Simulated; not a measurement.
input.yaml

```yaml
crystal:
  lattice:
    - [0.0, 2.7608283082, 2.7608283082]
    - [2.7608283082, 0.0, 2.7608283082]
    - [2.7608283082, 2.7608283082, 0.0]
  atoms:
    - { symbol: Mo, position: [0.125, 0.125, 0.125] }
    - { symbol: Mo, position: [0.875, 0.875, 0.875] }
hamiltonian:
  xc: rpbe
  pseudopotentials:
    kind: paw
    paw:
      Mo: "pseudopotentials/Mo.paw"
basis:
  ecutwfc: 420
  fft_grid_basis: typed
kpoints:
  mp_grid: { grid: [10, 10, 10], shift: [0, 0, 0] }
magnetization:
  spin_polarized: false
scf:
  occupations: { method: fermi_dirac, width: 0.1 }
relax:
  max_steps: 60
  f_tol: 0.01
  cell: {}
```

and its output:

```
Engine: dft, x86_64-unknown-linux-gnu
Pseudopotentials: kind: paw
Pseudopotential: Mo, paw, valence charge 14, recommended cutoff 420 eV (normal) 
Functional definition: RPBE
  parameter kappa = 0.804
  parameter beta = 0.06672455060314922
  exchange = rpbe_x(kappa = kappa, mu = beta*pi^2/3)
  correlation = pbe_c(beta = beta)
Crystal: 2 atoms, lattice volume = 42.087 Å³
Basis set: ecut = 420 eV, 869 PW (Γ), exchange–correlation on 54×54×54 points (8 copies of the dense FFT grid, shifted against one another)
Bands: 18, of which v1, the nominal top of the filled ones, is band 14 counted from 1 (13 counted from 0)
Symmetry: 48 space group operations
Space group: Fd-3m (ITA 227), of the structure as read, at distance tolerance 3.5e-5 Å
k-points: 47 of 1000
Non-local potential: Mo, projectors of the file, l = 0: 3, l = 1: 2, l = 2: 2, l = 3: 1
PAW form: soft (Blöchl's): semilocal exchange-correlation on the pseudo side does not see the compensation charge
PAW frozen core: Mo, regenerated for the run's functional, and the local potential with it (the file was generated under x = pbe(κ = 0.804, μ = 0.2195149727645171), c = pbe(β = 0.06672455060314922))
PAW one-centre angular grid: Mo, 590 points (default); XC on 64 Gauss nodes
Initial density: superposition of atomic densities (neutral atoms: chi_scale 0, normalization atom), corrected by the library's trained network
Initial wavefunctions: pseudopotential atomic-orbital guess
Functional: x = rpbe, c = pbe(β = 0.06672455060314922)
SCF iter   1: F=—  HF=-9921.552081 eV  |F-HF|=—  |Δ(HF+E_count)|=         —  Δρ=6.99e-3  dr2=7.09e-3  ethr=1.77e-3  ⟨swp⟩=5.0  Hψ=3925  notcnv=0
SCF iter   2: F=—  HF=-9921.554204 eV  |F-HF|=—  |Δ(HF+E_count)|=   2.12e-3  Δρ=4.07e-3  dr2=2.68e-3  ethr=2.53e-5  ⟨swp⟩=1.5  Hψ=1282  notcnv=0
SCF iter   3: F=—  HF=-9921.555035 eV  |F-HF|=—  |Δ(HF+E_count)|=   8.31e-4  Δρ=3.37e-4  dr2=3.45e-5  ethr=9.58e-6  ⟨swp⟩=2.3  Hψ=1214  notcnv=0
SCF iter   4: F=—  HF=-9921.555062 eV  |F-HF|=—  |Δ(HF+E_count)|=   2.66e-5  Δρ=6.56e-5  dr2=1.57e-6  ethr=1.23e-7  ⟨swp⟩=2.6  Hψ=1360  notcnv=0
SCF iter   5: F=—  HF=-9921.555062 eV  |F-HF|=—  |Δ(HF+E_count)|=   5.39e-7  Δρ=2.82e-5  dr2=3.45e-7  ethr=5.61e-9  ⟨swp⟩=2.2  Hψ=1039  notcnv=0
SCF iter   6: F=-9921.555062 eV  HF=-9921.555062 eV  |F-HF|=1.33e-8  |Δ(HF+E_count)|=   1.28e-7  Δρ=4.70e-6  dr2=8.01e-9  ethr=3.57e-10  ⟨swp⟩=4.0  Hψ=2697  notcnv=0
SCF 1 converged in 6 iterations: F = -9921.555062 eV  dr2 = 8.01e-9
relax step   1: F+E_penalty+E_count = -9921.55506240 eV  Δ(F+E_penalty+E_count) = +0.000e0 eV  max|allowed force component| = 2.776e-17 eV/Å  Δτ_max = 0.0000 Å  P = +13.729 GPa  Ω = 42.087 Å³  (6 SCF iters, dr2 threshold 1.00e-7 eV, accepted)
...
iter 1 solved again at ethr=1.40e-7 eV; its pass at ethr=3.10e-3 eV (dr2=3.93e-5 eV) is discarded
SCF iter   1: F=—  HF=-9921.746457 eV  |F-HF|=—  |Δ(HF+E_count)|=         —  Δρ=2.64e-4  dr2=3.26e-6  ethr=1.40e-7  ⟨swp⟩=3.0  Hψ=5853  notcnv=0
SCF iter   2: F=—  HF=-9921.746565 eV  |F-HF|=—  |Δ(HF+E_count)|=   1.07e-4  Δρ=1.37e-4  dr2=8.51e-7  ethr=1.16e-8  ⟨swp⟩=1.5  Hψ=1124  notcnv=0
SCF iter   3: F=—  HF=-9921.746604 eV  |F-HF|=—  |Δ(HF+E_count)|=   3.95e-5  Δρ=4.56e-6  dr2=2.38e-9  ethr=3.04e-9  ⟨swp⟩=2.6  Hψ=1490  notcnv=0
SCF iter   4: F=—  HF=-9921.746604 eV  |F-HF|=—  |Δ(HF+E_count)|=   3.11e-9  Δρ=8.41e-7  dr2=2.39e-10  ethr=8.49e-12  ⟨swp⟩=2.0  Hψ=1137  notcnv=0
iter 5 did not close the SCF: its close was put off for the readings that it lacked (scf_convergence_deferred on its scf_iter line)
SCF iter   5: F=-9921.746604 eV  HF=-9921.746604 eV  |F-HF|=1.82e-12  |Δ(HF+E_count)|=  2.18e-11  Δρ=1.23e-7  dr2=1.00e-11  ethr=1.00e-12  ⟨swp⟩=2.5  Hψ=1102  notcnv=0
SCF iter   6: F=-9921.746604 eV  HF=-9921.746604 eV  |F-HF|=0.00e0  |Δ(HF+E_count)|=  3.64e-12  Δρ=3.98e-8  dr2=1.11e-12  ethr=1.00e-12  ⟨swp⟩=4.0  Hψ=3375  notcnv=0
SCF 5 converged in 6 iterations: F = -9921.746604 eV  dr2 = 1.11e-12
relax step   5: F+E_penalty+E_count = -9921.74660417 eV  Δ(F+E_penalty+E_count) = -1.093e-3 eV  max|allowed force component| = 2.220e-16 eV/Å  Δτ_max = 0.0000 Å  P = -0.013 GPa  Ω = 47.007 Å³  stress off target by 1.28e-2 GPa  SCF on the basis re-selected at this cell (its energy is not comparable with the rows above)  (6 SCF iters)
basis re-selected at this cell: Δ(F+E_penalty+E_count) = -1.093e-3 eV, ΔP = -0.008 GPa vs the last step (what re-selecting the basis moved, of the pressure what is left beyond the Pulay correction that the steps carried, after the strain that the cell walked since its last selection, with what the two solves' SCF thresholds leave and, on support functions, any second-order correction that the steps lacked; it is no measure of the basis error at this ecutwfc). The dense FFT grid was sized anew with the basis: this SCF ran on 30×30×30 points, the steps before it on 27×27×27, so part of this shift can come from that change (see relax.cell in the input reference). This SCF's stress stands 1.28e-2 GPa from its target on what of the cell is left free (relax.cell.stress_tol is 5.00e-2 GPa) and its largest allowed force component is 2.22e-16 eV/Å (relax.f_tol is 1.00e-2 eV/Å): within both
SCF converged after 6 iterations
Free energy (F): -9921.746604 eV
Harris-Foulkes:  -9921.746604 eV  (|F-HF|=0.00e0)
Internal energy: -9921.651260 eV  (E = F + TS)
E sigma→0 (E₀):  -9921.698932 eV
Entropy (-TS):   -0.095344 eV (-47.672 meV/atom)
Fermi energy:    12.384530 eV
--- Per-component energies (eV) ---
  E_band       = -325.087886
  E_kinetic    = 882.803685
  E_local      = -2563.775143  (includes V_loc(G=0)·N_el)
  E_nonlocal   = 292.520411
  E_hartree    = 903.273313
  E_xc         = -363.646180
  E_vxc        = -452.769483  (∫ρ·V_xc dr)
  E_paw        = -6418.860924  (= ΣΔE_a)
  E_vpaw       = -290.414101  (= ΣTr[D̂ρ^β])
  E_aug_tail   = 0.000092  (compensation charges beyond the density's cutoff)
  E_ewald      = -2653.784349
  E_core_change = -0.182165  (= ΣΔE_core)
  E_smearing   = -0.095344  (= −TS)
  E_closure    = 0.000000  (closes the sum)
  Σ components = -9921.746604   (vs F -9921.746604, Δ=0.00e0)
--- Forces (eV/Å), atoms counted from 1 ---
  atom   1  Mo     0.00000000     0.00000000     0.00000000
  atom   2  Mo    -0.00000000    -0.00000000    -0.00000000
  max |Σ_I F_I| component: 1.48e-16 eV/Å
--- Stress (GPa, compression-positive) ---
       -0.012820       0.000000       0.000000
        0.000000      -0.012820       0.000000
        0.000000       0.000000      -0.012820
  P = ⅓ Tr σ = -0.0128 GPa (-0.128 kbar)
--- Relaxed structure (4 steps of the walk, 4 accepted, 1 SCFs on fresh bases) ---
  F+E_penalty+E_count = -9921.74660417 eV   max|allowed force component| = 2.220e-16 eV/Å   (the final SCF, on the basis selected at the relaxed cell)
  cell:  # Å, volume = 47.0066 Å³
    - [-1.4235195614684688e-33, 2.8644611793399015, 2.8644611793399015]
    - [2.8644611793399015, -7.461535420893215e-33, 2.8644611793399015]
    - [2.8644611793399015, 2.8644611793399015, -4.6113116897705086e-33]
  atoms:
    - { symbol: Mo, position: [0.125, 0.125, 0.125] }
    - { symbol: Mo, position: [0.875, 0.875, 0.875] }
```

Time and hardware: the RPBE relaxation behind this (2 atoms in its input) took 2.1 s of wall time on 2 threads (processor not recorded). The program was a development build.
